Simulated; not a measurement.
Level of theory: DFT PBE, scalar-relativistic, plane waves, PAW. Settings: cutoff 420 eV, Γ-centred meshes spaced at most about 0.3 Å⁻¹, and about 0.25 Å⁻¹ or finer for metals (2π included), Gaussian smearing. Spin is collinear.

Each guess is relaxed in cell and atoms at zero pressure, on a coarse mesh first where it starts far from rest and then on a converged one. The steps can't lower the symmetry of the start, but it can rise. Energies are static (0 K, no zero-point motion).

Two unrelaxed guesses for ScZnC4N4:

Guess 1.

```xyz
10
Lattice="6.0125 0.0000 0.0000 0.0000 6.0125 0.0000 0.0000 0.0000 6.0125" Properties=species:S:1:pos:R:3 pbc="T T T"
Sc    3.0063    3.0063    3.0063
Zn    0.0000    0.0000    0.0000
C     1.1068    1.1068    1.1068
C     1.1068    4.9057    4.9057
C     4.9057    1.1068    4.9057
C     4.9057    4.9057    1.1068
N     1.7823    1.7823    1.7823
N     1.7823    4.2302    4.2302
N     4.2302    1.7823    4.2302
N     4.2302    4.2302    1.7823
```

Guess 2.

```xyz
10
Lattice="6.0039 0.0000 0.0000 0.0000 6.0039 0.0000 0.0000 0.0000 6.0039" Properties=species:S:1:pos:R:3 pbc="T T T"
Sc    0.0000    0.0000    0.0000
Zn    3.0019    3.0019    3.0019
C     1.1674    1.1674    1.1674
C     1.1674    4.8365    4.8365
C     4.8365    1.1674    4.8365
C     4.8365    4.8365    1.1674
N     1.8429    1.8429    1.8429
N     1.8429    4.1610    4.1610
N     4.1610    1.8429    4.1610
N     4.1610    4.1610    1.8429
```

Question: Where do they end, and which end is lower?

Answer: Guess 1 ends lower, by 120 meV/atom. Guess 1: P-43m at 21.7 Å³/atom → P-43m at 23.2 Å³/atom; Guess 2: P-43m at 21.6 Å³/atom → P-43m at 24.4 Å³/atom. The shortest distance is 1.17 Å (C–N) in the end of guess 1 and 1.17 Å (C–N) in the end of guess 2. End of guess 1. Conventional cell: a = 6.144 Å. Sc is surrounded by 4 N at 2.14 Å; around Zn lie 4 C at 2.01 Å; C is surrounded by 1 N at 1.17 Å and 1 Zn at 2.01 Å; N has 1 C at 1.17 Å and 1 Sc at 2.14 Å. End of guess 2. Conventional cell: a = 6.247 Å. Around Sc lie 4 C at 2.28 Å; Zn is surrounded by 4 N at 1.96 Å; C is surrounded by 1 N at 1.17 Å and 1 Sc at 2.28 Å; N is surrounded by 1 C at 1.17 Å and 1 Zn at 1.96 Å.

Ends held by symmetry can be saddle points. Even the lowest of the cells shown lies +0.06 eV/atom against the elements. The magnetic state reached may not be the lowest. Some candidate types were left out of the draw beforehand, so a known form may be missing.
